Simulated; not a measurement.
An 8-atom cell of Sn3GeTe4 built on rhombohedral GeTe (relaxed group Cm): a relaxation of cell and atoms in a plane-wave code (r2SCAN). The starting cell comes from a relaxation with PBE.

```yaml
crystal:
  lattice:
    - [6.3650627459, -4.4542320472, 0.1418574465]
    - [6.3650627459, 4.4542320472, 0.1418574465]
    - [-0.2140378034, 0.0, 4.5289507524]
  atoms:
    - { symbol: Ge, position: [0.5057623917, 0.5057623917, 0.9781417379] }
    - { symbol: Te, position: [0.7312325926, 0.7312325926, 0.0378462163] }
    - { symbol: Sn, position: [0.4967861766, -0.0013826206, 0.5117511189] }
    - { symbol: Te, position: [0.7302971607, 0.2516941652, 0.5471848145] }
    - { symbol: Sn, position: [-0.0013826206, 0.4967861766, 0.5117511189] }
    - { symbol: Te, position: [0.2516941652, 0.7302971607, 0.5471848145] }
    - { symbol: Sn, position: [0.0019470464, 0.0019470464, 0.9956068192] }
    - { symbol: Te, position: [0.2416630675, 0.2416630675, 0.0385333598] }
kpoints:
  mp_grid: { grid: [4, 4, 6] }
hamiltonian:
  xc: r2scan
scf:
  occupations: { method: fermi_dirac, width: 0.02 }
relax:
  f_tol: 0.005
  cell: {}
```

Some lines of the output have been replaced by numbered gaps.
```
Functional definition: r2SCAN
Crystal: 8 atoms, lattice volume = 257.075 Å³
Basis set: ecut = 500 eV, 6541 PW (Γ)
[1]
Symmetry: 2 space group operations
Space group: Cm (ITA 8)
[2]
relax step 1: F+E_penalty+E_count = -50399.67772074 eV  max|allowed force component| = 1.303e-1 eV/Å  Δτ_max = 0.0000 Å  P = -0.805 GPa  Ω = 257.075 Å³
--- Relaxed structure (7 steps of the walk, 7 accepted, 1 SCFs on fresh bases) ---
[3]
```

Problem. Fill in the blanks. They hold the relaxed structure, the count of irreducible k points, the band count.

Solution.
```
[1]
Bands: 72, of which v1, the nominal top of the filled ones, is band 60 counted from 1 (59 counted from 0)
[2]
k-points: 34 of 96 (time reversal used)
[3]
  F+E_penalty+E_count = -50399.69895852 eV   max|allowed force component| = 1.696e-3 eV/Å
  cell:  # Å, volume = 254.9478 Å³
    - [6.346636, -4.415561, 0.090178]
    - [6.346636, 4.415561, 0.090178]
    - [-0.250552, 0.000000, 4.545187]
  atoms:
    - { symbol: Ge, position: [0.507390, 0.507390, 0.970191] }
    - { symbol: Te, position: [0.730492, 0.730492, 0.042371] }
    - { symbol: Sn, position: [0.497433, -0.000102, 0.505021] }
    - { symbol: Te, position: [0.730742, 0.249782, 0.553669] }
    - { symbol: Sn, position: [-0.000102, 0.497433, 0.505021] }
    - { symbol: Te, position: [0.249782, 0.730742, 0.553669] }
    - { symbol: Sn, position: [0.002463, 0.002463, 0.994271] }
    - { symbol: Te, position: [0.239800, 0.239800, 0.043788] }
```
Only the leading digits can be foreseen; the rest is this run's record.

In 7 steps the volume changed by -0.8 %; between the first SCF and the last, each on a basis chosen for its cell, the energy fell by 2.7 meV an atom. At the end: space group Cm (No. 8), monoclinic; conventional cell a = 12.695 Å, b = 8.831 Å, c = 4.552 Å, β = 92.3°, 31.87 Å³ an atom. Ge is surrounded by 3 Te at 2.84–2.85 Å; Te is surrounded by 1 Ge at 2.84 Å and 5 Sn at 3.06–3.47 Å; Sn is surrounded by 6 Te at 3.04–3.32 Å; Te is surrounded by 1 Ge at 2.85 Å and 4 Sn at 3.05–3.43 Å; Sn is surrounded by 6 Te at 3.01–3.47 Å; Te is surrounded by 5 Sn at 3.01–3.30 Å.

Run as `dft run input.yaml --threads 4 --pin off --max-ram 6451MiB --backend cpu --events-out ev --progress --plain --runs-dir out`. It took 6.7 min on 4 threads of Arm Neoverse N1, on a shared host, load about 0.5 per core; peak host memory 1.5 GiB.

No spin polarisation. The prototype was imposed, so other structures may be more stable.

Spin-orbit coupling is left out, which matters wherever the heavy atoms make up the band edges.
